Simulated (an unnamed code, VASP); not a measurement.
## Bi (linear Bi chain): VASP beside the unnamed code

Aim: how closely do two programs agree when they are given the same cell, functional and k mesh? The structure shown is the end of the unnamed-code relaxation below.

Main program and level: unnamed code; plane waves, with VASP 6.6.1 beside it; PBE.

### Step 1. Set-up

The cell holds 1 atom: 1 Bi. Its edges and angles: a = 7.500 Å, b = 7.500 Å, c = 2.855 Å, α = 90.0°, β = 90.0°, γ = 90.0°. Vacuum lies along a and b. The structure's axis is c.

### Step 2. The unnamed code: relaxation, PBE

The unnamed code runs on its default PAW (the set named soft_2) files.

This run makes the geometry at which the two programs are then compared.

The input, input.yaml:

```yaml
crystal:
  lattice:
    - [7.5, 0.0, 0.0]
    - [0.0, 7.5, 0.0]
    - [0.0, 0.0, 2.7528]
  atoms:
    - { symbol: Bi, position: [0.5, 0.5, 0.0], spin: 0.5 }
magnetization:
  spin_polarized: true
kpoints:
  mp_grid: { grid: [1, 1, 30] }
scf:
  occupations: { method: fermi_dirac, width: 0.05 }
hamiltonian:
  xc: pbe
relax:
  cell: { fix: [a, b, alpha, beta, gamma] }
  max_steps: 60
```

The run is started by

```bash
$ dft run input.yaml --threads 4 --pin off --max-ram 8192MiB --backend cpu --events-out ev --progress --plain --runs-dir out
```

Numbers of over 12 decimals in the logs are rounded to 6 here.

Log:

```text
Engine: dft, aarch64-unknown-linux-gnu
Pseudopotentials: kind: paw
Pseudopotential: Bi, paw, valence charge 15, recommended cutoff 420 eV (normal), Bi.paw
Functional definition: PBE
  parameter kappa = 0.804
  parameter beta = 0.066725
  exchange = pbe_x(kappa = kappa, mu = beta*pi^2/3)
  correlation = pbe_c(beta = beta)
Crystal: 1 atoms, lattice volume = 154.845 Å³
Basis set: ecut = 420 eV, 3089 PW (Γ), exchange–correlation on 108×108×40 points (8 copies of the dense FFT grid, shifted against one another)
Bands: 12, of which v1, the nominal top of the filled ones, is band 8 counted from 1 (7 counted from 0)
Symmetry: 16 space group operations
Space group: P4/mmm (ITA 123), of the structure as read, at distance tolerance 5.4e-5 Å
Magnetic group: BNS 123.339 (UNI 999), of the structure as read, at distance tolerance 5.4e-5 Å
k-points: 16 of 30
Non-local potential: Bi, projectors of the file, l = 0: 2, l = 1: 2, l = 2: 2, l = 3: 2
PAW form: soft (Blöchl's): semilocal exchange-correlation on the pseudo side does not see the compensation charge
PAW one-centre angular grid: Bi, 590 points (default); XC on 64 Gauss nodes
Initial density: superposition of atomic densities (neutral atoms: chi_scale 0, normalization atom)
Starting moments: Σ|m| = 0.5 μB on 1 of 1 site
Initial wavefunctions: pseudopotential atomic-orbital guess
Functional: x = pbe(κ = 0.804, μ = 0.219515), c = pbe(β = 0.066725)
iter 1 solved again at ethr=5.56e-4 eV; its pass at ethr=3.10e-3 eV (dr2=8.34e-2 eV) is discarded
SCF iter   1: F=—  HF=-12395.342374 eV  |F-HF|=—  |Δ(HF+E_count)|=         —  Δρ=9.18e-3 (↑9.18e-3 ↓8.21e-3)  dr2=8.57e-2  dr2_m=9.76e-2  M=0.019 μB ∫|m|=0.021 μB  β_m=0.30  ethr=5.56e-4  ⟨swp⟩=1.3  Hψ=3253  notcnv=0
preconditioner: auto → none  [insulator: Δε(μ)=0.251 eV  Ē_g=7.186 eV  σ=0.050 eV  W_gap=0.85  n_scr=12 (ndim 8)  ℏωp=5.6 eV  f_vac=0.612  D(μ)=0.41/eV (n_scr^D=0)  ε∞_Penn≈1.6]
SCF iter   2: F=—  HF=-12395.333030 eV  |F-HF|=—  |Δ(HF+E_count)|=   9.34e-3  Δρ=6.39e-3 (↑6.39e-3 ↓5.73e-3)  dr2=3.07e-2  dr2_m=4.85e-2  M=0.012 μB ∫|m|=0.014 μB  β_m=0.30  ethr=5.56e-4  ⟨swp⟩=2.0  Hψ=476  notcnv=0
SCF iter   3: F=—  HF=-12395.328700 eV  |F-HF|=—  |Δ(HF+E_count)|=   4.33e-3  Δρ=4.17e-3 (↑4.17e-3 ↓4.09e-3)  dr2=5.67e-4  dr2_m=2.41e-2  M=0.008 μB ∫|m|=0.010 μB  β_m=0.30  ethr=2.05e-4  ⟨swp⟩=2.7  Hψ=645  notcnv=0
SCF iter   4: F=—  HF=-12395.332359 eV  |F-HF|=—  |Δ(HF+E_count)|=   3.66e-3  Δρ=2.93e-3 (↑2.89e-3 ↓2.93e-3)  dr2=9.00e-5  dr2_m=1.20e-2  M=0.006 μB ∫|m|=0.007 μB  β_m=0.30  ethr=3.78e-6  ⟨swp⟩=2.4  Hψ=628  notcnv=0
SCF iter   5: F=—  HF=-12395.334176 eV  |F-HF|=—  |Δ(HF+E_count)|=   1.82e-3  Δρ=2.07e-3 (↑2.02e-3 ↓2.07e-3)  dr2=7.72e-6  dr2_m=5.95e-3  M=0.004 μB ∫|m|=0.005 μB  β_m=0.30  ethr=6.00e-7  ⟨swp⟩=2.2  Hψ=571  notcnv=0
SCF iter   6: F=—  HF=-12395.335068 eV  |F-HF|=—  |Δ(HF+E_count)|=   8.92e-4  Δρ=1.44e-3 (↑1.44e-3 ↓1.44e-3)  dr2=2.31e-7  dr2_m=2.95e-3  M=0.003 μB ∫|m|=0.004 μB  β_m=0.30  ethr=5.15e-8  ⟨swp⟩=2.8  Hψ=674  notcnv=0
SCF iter   7: F=—  HF=-12395.335515 eV  |F-HF|=—  |Δ(HF+E_count)|=   4.47e-4  Δρ=1.02e-3 (↑1.02e-3 ↓1.01e-3)  dr2=5.28e-8  dr2_m=1.46e-3  M=0.002 μB ∫|m|=0.003 μB  β_m=0.30  ethr=1.54e-9  ⟨swp⟩=3.2  Hψ=715  notcnv=0
Mixer restart at iter 7: flushing history
spin-set hold released at iteration 7 (site moments contracting): the magnetisation degrees of freedom join the quasi-Newton model from the next iteration; the mixer history was flushed
SCF iter   8: F=—  HF=-12395.335740 eV  |F-HF|=—  |Δ(HF+E_count)|=   2.25e-4  Δρ=7.16e-4 (↑7.16e-4 ↓7.15e-4)  dr2=2.39e-8  dr2_m=7.27e-4  M=0.002 μB ∫|m|=0.002 μB  β_m=0.65  ethr=3.52e-10  ⟨swp⟩=3.5  Hψ=742  notcnv=0
SCF iter   9: F=—  HF=-12395.335968 eV  |F-HF|=—  |Δ(HF+E_count)|=   2.28e-4  Δρ=7.87e-6 (↑7.87e-6 ↓7.83e-6)  dr2=6.17e-10  dr2_m=8.74e-8  M=0.000 μB ∫|m|=0.000 μB  β_m=0.82  ethr=1.60e-10  ⟨swp⟩=4.8  Hψ=981  notcnv=0
SCF iter  10: F=—  HF=-12395.335982 eV  |F-HF|=—  |Δ(HF+E_count)|=   1.35e-5  Δρ=2.44e-6 (↑2.44e-6 ↓2.28e-6)  dr2=1.19e-10  dr2_m=7.90e-9  M=0.000 μB ∫|m|=0.000 μB  β_m=0.91  ethr=4.12e-12  ⟨swp⟩=4.7  Hψ=1116  notcnv=0
SCF iter  11: F=—  HF=-12395.335982 eV  |F-HF|=—  |Δ(HF+E_count)|=   1.62e-8  Δρ=2.43e-7 (↑1.97e-7 ↓2.43e-7)  dr2=2.31e-10  dr2_m=1.87e-11  M=0.000 μB ∫|m|=0.000 μB  β_m=0.82  ethr=1.00e-12  ⟨swp⟩=4.0  Hψ=1050  notcnv=0
SCF iter  12: F=-12395.335982 eV  HF=-12395.335982 eV  |F-HF|=1.82e-12  |Δ(HF+E_count)|=  8.00e-11  Δρ=6.44e-8 (↑6.44e-8 ↓6.19e-8)  dr2=1.21e-11  dr2_m=3.81e-12  M=0.000 μB ∫|m|=0.000 μB  ethr=1.00e-12  ⟨swp⟩=2.7  Hψ=790  notcnv=0
[...]
SCF iter   6: F=-12395.383115 eV  HF=-12395.383115 eV  |F-HF|=5.46e-12  |Δ(HF+E_count)|=  7.79e-10  Δρ=8.36e-8 (↑5.63e-8 ↓8.36e-8)  dr2=6.54e-12  dr2_m=6.00e-12  M=0.000 μB ∫|m|=0.000 μB  ethr=1.27e-12  ⟨swp⟩=1.0  Hψ=1142  notcnv=0
the starting moments were not kept: the SCF closed with an absolute magnetisation of 1.4e-6 μB, where they sum to 0.5 μB in size (1 site). That is at most 0.1 of that sum. Measured as dr2_m measures the in/out step, that magnetisation stands 3.6e-13 eV from none, at or under the dr2_threshold of 1.0e-7 eV: it is no larger than a step whose dr2_m would equal this threshold.
SCF 3 converged in 6 iterations: F = -12395.383115 eV  dr2 = 6.54e-12
relax step   3: F+E_penalty+E_count = -12395.38311480 eV  Δ(F+E_penalty+E_count) = -3.121e-3 eV  max|allowed force component| = 0.000e0 eV/Å  Δτ_max = 0.0000 Å  P = +0.114 GPa  Ω = 161.147 Å³  energy of the carried Pulay correction = -3.516e-4 eV  fix = [a, b, alpha, beta, gamma]  reactions: a +0.270, b +0.270 GPa  (6 SCF iters, dr2 threshold 1.00e-7 eV, accepted)
[...]
relax step   4: F+E_penalty+E_count = -12395.38349512 eV  Δ(F+E_penalty+E_count) = -3.803e-4 eV  max|allowed force component| = 0.000e0 eV/Å  Δτ_max = 0.0000 Å  P = +0.179 GPa  Ω = 160.598 Å³  energy of the carried Pulay correction = -3.213e-4 eV  fix = [a, b, alpha, beta, gamma]  reactions: a +0.270, b +0.270 GPa  (6 SCF iters, dr2 threshold 9.75e-8 eV, accepted)
[...]
relax step   5: F+E_penalty+E_count = -12395.38373283 eV  Δ(F+E_penalty+E_count) = -2.377e-4 eV  max|allowed force component| = 0.000e0 eV/Å  Δτ_max = 0.0000 Å  P = +0.177 GPa  Ω = 160.598 Å³  fix = [a, b, alpha, beta, gamma]  reactions: a +0.269, b +0.269 GPa  stress off target by 8.51e-3 GPa on what of the cell is left free  SCF on the basis re-selected at this cell (its energy is not comparable with the rows above)  (9 SCF iters)
basis re-selected at this cell: Δ(F+E_penalty+E_count) = -2.377e-4 eV, ΔP = -0.002 GPa vs the last step (what re-selecting the basis moved, of the pressure what is left beyond the Pulay correction that the steps carried, after the strain that the cell walked since its last selection, with what the two solves' SCF thresholds leave and, on support functions, any second-order correction that the steps lacked; it is no measure of the basis error at this ecutwfc). This SCF's stress stands 8.51e-3 GPa from its target on what of the cell is left free (relax.cell.stress_tol is 5.00e-2 GPa) and its largest allowed force component is 0.00e0 eV/Å (relax.f_tol is 1.00e-2 eV/Å): [rest of the remark cut]
SCF converged after 9 iterations
Magnetization: -0.0000 μB (7.5000 up, 7.5000 down)
Absolute magnetization: 0.0000 μB (∫|ρ↑−ρ↓|, with the PAW one-centre terms)
Spin contamination: 0.0000 ħ² per cell (⟨S²⟩ above its minimum at these occupations)
Per-site moments (μB) at R_I (Å): [(-2.238541833254975e-11, 1.177718)]
Free energy (F): -12395.383733 eV
Harris-Foulkes:  -12395.383733 eV  (|F-HF|=3.46e-11)
Internal energy: -12395.378856 eV  (E = F + TS)
E sigma→0 (E₀):  -12395.381294 eV
Entropy (-TS):   -0.004877 eV (-4.877 meV/atom)
Fermi energy:    -1.397226 eV
--- Per-component energies (eV) ---
  E_band       = -271.893739
  E_kinetic    = 301.665408
  E_local      = -3136.486209  (includes V_loc(G=0)·N_el)
  E_nonlocal   = 559.235236
  E_hartree    = 1216.003505
  E_xc         = -149.750121
  E_vxc        = -142.135384  (∫ρ·V_xc dr)
  E_paw        = -10663.293258  (= ΣΔE_a)
  E_vpaw       = -286.179395  (= ΣTr[D̂ρ^β])
  E_aug_tail   = -0.000437  (compensation charges beyond the density's cutoff)
  E_ewald      = -522.752981
  E_smearing   = -0.004877  (= −TS)
  E_closure    = -0.000000  (closes the sum)
  Σ components = -12395.383733   (vs F -12395.383733, Δ=0.00e0)
--- Forces (eV/Å), atoms counted from 1 ---
  atom   1  Bi     0.00000000    -0.00000000     0.00000000
  max |Σ_I F_I| component: 1.89e-28 eV/Å
--- Stress (GPa, compression-positive) ---
        0.269472       0.000000       0.000000
        0.000000       0.269472       0.000000
        0.000000       0.000000      -0.008515
  P = ⅓ Tr σ = 0.1768 GPa (1.768 kbar)
--- Relaxed structure (4 steps of the walk, 4 accepted, 1 SCFs on fresh bases) ---
  F+E_penalty+E_count = -12395.38373283 eV   max|allowed force component| = 0.000e0 eV/Å   (the final SCF, on the basis selected at the relaxed cell)
  cell:  # Å, volume = 160.5979 Å³
    - [7.5, 0.0, 0.0]
    - [0.0, 7.5, 0.0]
    - [0.0, 0.0, 2.855074]
  atoms:
    - { symbol: Bi, position: [0.5, 0.5, 0.0] }
```

The job ended after 5.5 s (4 threads of Arm Neoverse V2, shared host).

### Step 3. VASP: single point, PBE

The same cell, functional, mesh and smearing now go to VASP, with its own data sets.

Lines of VASP's logs that name or quote its potential files are left out.

The input, INCAR:

```
SYSTEM = Bi
PREC = Accurate
ENCUT = 500
EDIFF = 1E-06
NELM = 200
ISMEAR = -1
SIGMA = 0.05
LREAL = .FALSE.
ALGO = Normal
GGA = PE
NBANDS = 14
ISPIN = 2
MAGMOM = -0
LORBIT = 11
LWAVE = .FALSE.
LCHARG = .FALSE.
ISIF = 2
LASPH = .TRUE.
GGA_COMPAT = .FALSE.
```

The input, POSCAR:

```
Bi
1.0
    7.5000000000      0.0000000000      0.0000000000
    0.0000000000      7.5000000000      0.0000000000
    0.0000000000      0.0000000000      2.8550739598
Bi
1
Direct
    0.5000000000      0.5000000000      0.0000000000
```

The input, KPOINTS:

```
Automatic mesh
0
Gamma
1 1 30
0 0 0
```

Potentials, in the order of the species: Bi_d (PBE family, release 64).

The run is started by

```bash
$ mpirun -np 1 vasp_std
```

Log:

```text
[banner, memory and clock lines left out]
running    1 mpi-ranks, on    1 nodes
 distrk:  each k-point on    1 cores,    1 groups
 distr:  one band on    1 cores,    1 groups

 POSCAR found type information on POSCAR Bi
 POSCAR found :  1 types and       1 ions
 LDA part: xc-table for (Slater+PW92), standard interpolation
 POSCAR, INCAR and KPOINTS ok, starting setup
 FFT: planning ... GRIDC
 FFT: planning ... GRID_SOFT
 FFT: planning ... GRID
 WAVECAR not read
 entering main loop
       N       E                     dE             d eps       ncg     rms          rms(c)
DAV:   1     0.935832558255E+02    0.93583E+02   -0.67808E+03  1048   0.769E+02
DAV:   2     0.375112871608E+01   -0.89832E+02   -0.85313E+02  1070   0.213E+02
DAV:   3    -0.255034589580E+01   -0.63015E+01   -0.62693E+01  1070   0.715E+01
DAV:   4    -0.274596922075E+01   -0.19562E+00   -0.19559E+00  1332   0.134E+01
DAV:   5    -0.274909551876E+01   -0.31263E-02   -0.31263E-02  1256   0.121E+00    0.693E-01
DAV:   6    -0.272888158576E+01    0.20214E-01   -0.13692E-02  1010   0.978E-01    0.351E-01
DAV:   7    -0.272139545312E+01    0.74861E-02   -0.15624E-02   956   0.959E-01    0.896E-02
DAV:   8    -0.272113451653E+01    0.26094E-03   -0.23995E-03  1132   0.275E-01    0.395E-02
DAV:   9    -0.272121966078E+01   -0.85144E-04   -0.17697E-04   920   0.123E-01    0.194E-02
DAV:  10    -0.272131136769E+01   -0.91707E-04   -0.25998E-05   920   0.363E-02    0.126E-02
DAV:  11    -0.272135283532E+01   -0.41468E-04   -0.21606E-05   920   0.350E-02    0.404E-03
DAV:  12    -0.272136324794E+01   -0.10413E-04   -0.27229E-06  1010   0.111E-02    0.246E-03
DAV:  13    -0.272138334737E+01   -0.20099E-04   -0.12524E-06   920   0.666E-03    0.122E-03
DAV:  14    -0.272138929311E+01   -0.59457E-05   -0.26926E-07   664   0.268E-03    0.854E-04
DAV:  15    -0.272139091967E+01   -0.16266E-05   -0.22667E-07   676   0.309E-03    0.383E-04
DAV:  16    -0.272139092064E+01   -0.97339E-09   -0.31152E-08   760   0.142E-03
   1 F= -.27213909E+01 E0= -.27189814E+01  d E =-.481911E-02  mag=    -0.0000
```

From OUTCAR (step 3):

```text
ion  position               nearest neighbor table
   1  0.500  0.500  0.000-

  LATTYP: Found a simple tetragonal cell.
 ALAT       =     7.5000000000
 C/A-ratio  =     0.3806765280

 Subroutine GETGRP returns: Found 16 space group operations
 (whereof 16 operations were pure point group operations)

The static configuration has the point symmetry D_4h.

 Found     16 irreducible k-points:

   k-points           NKPTS =     16   k-points in BZ     NKDIM =     16   number of bands    NBANDS=     14

   dimension x,y,z NGX =    56 NGY =   56 NGZ =   24
   dimension x,y,z NGXF=   112 NGYF=  112 NGZF=   48

   ENCUT  =  500.0 eV  36.75 Ry    6.06 a.u.  13.67 13.67  5.21*2*pi/ulx,y,z

   NELECT =      15.0000    total number of electrons

 k-points in reciprocal lattice and weights: Automatic mesh
   0.00000000  0.00000000  0.00000000       0.033
   0.00000000  0.00000000  0.03333333       0.067
   0.00000000  0.00000000  0.06666667       0.067
   0.00000000  0.00000000  0.10000000       0.067
   0.00000000  0.00000000  0.13333333       0.067
   0.00000000  0.00000000  0.16666667       0.067
   0.00000000  0.00000000  0.20000000       0.067
   0.00000000  0.00000000  0.23333333       0.067
   0.00000000  0.00000000  0.26666667       0.067
[...]
0.00000000  0.00000000  0.46666667       0.067
   0.00000000  0.00000000  0.50000000       0.033

 average (electrostatic) potential at core
       1-112.9254

 E-fermi :  -2.1385

 spin component 1
 k-point     1 :       0.0000    0.0000    0.0000
  band No.  band energies     occupation
    ...
      4     -24.5748      1.00000
      5     -24.5748      1.00000
      6     -13.9454      1.00000
      7      -3.7228      1.00000
      8      -3.7228      1.00000
      9       0.7563      0.00000
     10       2.2956      0.00000
     11       3.6605      0.00000
     12       4.1543      0.00000
     13       4.1543      0.00000
    ...

 k-point     2 :       0.0000    0.0000    0.0333
  band No.  band energies     occupation
    ...
      4     -24.5784      1.00000
      5     -24.5784      1.00000
      6     -13.9250      1.00000
      7      -3.6990      1.00000
      8      -3.6990      1.00000
      9       0.7761      0.00000
     10       2.3155      0.00000
     11       3.6796      0.00000
     12       4.1752      0.00000
     13       4.1752      0.00000
    ...

 k-point     3 :       0.0000    0.0000    0.0667
  band No.  band energies     occupation
    ...
      4     -24.5891      1.00000
      5     -24.5891      1.00000
      6     -13.8638      1.00000
      7      -3.6276      1.00000
      8      -3.6276      1.00000
      9       0.8354      0.00000
     10       2.3751      0.00000
     11       3.7370      0.00000
     12       4.2377      0.00000
     13       4.2377      0.00000
    ...

 k-point     4 :       0.0000    0.0000    0.1000
  band No.  band energies     occupation
    ...
      4     -24.6062      1.00000
      5     -24.6062      1.00000
      6     -13.7615      1.00000
      7      -3.5097      1.00000
      8      -3.5097      1.00000
      9       0.9339      0.00000
     10       2.4744      0.00000
     11       3.8326      0.00000
     12       4.3415      0.00000
     13       4.3415      0.00000
    ...

 k-point     5 :       0.0000    0.0000    0.1333
  band No.  band energies     occupation
    ...
      4     -24.6291      1.00000
      5     -24.6291      1.00000
      6     -13.6173      1.00000
      7      -3.3466      1.00000
      8      -3.3466      1.00000
      9       1.0708      0.00000
     10       2.6135      0.00000
     11       3.5397      0.00000
     12       3.9664      0.00000
     13       4.4860      0.00000
    ...

 k-point     6 :       0.0000    0.0000    0.1667
  band No.  band energies     occupation
    ...
      4     -24.6565      1.00000
      5     -24.6565      1.00000
      6     -13.4307      1.00000
      7      -3.1405      1.00000
      8      -3.1405      1.00000
      9       1.2406      0.00000
     10       2.4203      0.00000
     11       2.7923      0.00000
     12       4.1384      0.00000
     13       4.6701      0.00000
    ...

  Total        0.2576863      0.2576863     -0.0365573      0.0000000      0.0000000      0.0000000
  in kB        2.5707626      2.5707626     -0.3647073      0.0000000      0.0000000      0.0000000
  external PRESSURE =       1.5922726 kB  Pullay stress =       0.0000000 kB

  energy-cutoff  :      500.00
  volume of cell :      160.60
      direct lattice vectors                 reciprocal lattice vectors
     7.500000000  0.000000000  0.000000000     0.133333333  0.000000000  0.000000000
     0.000000000  7.500000000  0.000000000     0.000000000  0.133333333  0.000000000
     0.000000000  0.000000000  2.855073960     0.000000000  0.000000000  0.350253624

 POSITION                                       TOTAL-FORCE (eV/Angst)
 -----------------------------------------------------------------------------------
      3.75000      3.75000      0.00000         0.000000      0.000000      0.000000
 -----------------------------------------------------------------------------------
    total drift:                                0.000000      0.000000      0.000000

  FREE ENERGIE OF THE ION-ELECTRON SYSTEM (eV)
  ---------------------------------------------------
  free  energy   TOTEN  =        -2.7213909206 eV

  energy  without entropy=       -2.7165718072  energy(sigma->0) =       -2.71898136

 total charge
# of ion       s       p       d       tot
------------------------------------------
    1        1.523   1.363   9.903  12.789

 magnetization (x)
# of ion       s       p       d       tot
------------------------------------------
    1       -0.000  -0.000  -0.000  -0.000

[... 1 further part left out ...]
```

This run allows spin, but its moments start at zero, where symmetry between the spins tends to hold them. Its electron count is odd, so without a moment it is a metal by construction.

### Step 4. Differences

Known differences besides the potentials themselves: the cutoff is 420 eV in the unnamed code and 500 eV in VASP; the unnamed code's pressure holds a Pulay correction, VASP's none. Total energies have different zeros and are not compared.

The two programs side by side:

```csv
quantity,unnamed code,VASP,difference
pressure (GPa),0.18,0.16,+0.02
```

### Step 5. Summary of results

- difference in pressure (single point, PBE): 0.018 GPa

In words: The difference in pressure is 0.018 GPa (single point, PBE), within the 1 GPa picked in this series as the mark of a large difference. Such differences can come from data sets, numerical settings and the points named under the comparisons, not from the functional's error against experiment.

[Lines on the potential files, build, host, timing and source positions are cut from VASP's logs without a mark.]

[Logs are printed without paths, hosts, clocks, repeated set-up lines and the standing remarks that a program may print on its own settings, such as how far it seeks lower states.]

[Hosts, paths, dates, database ids (printed as entryN), source tags and the programs' standing remarks are cut or masked in the printed files.]

[VASP runs that did not converge can be left out without a line of their own.]
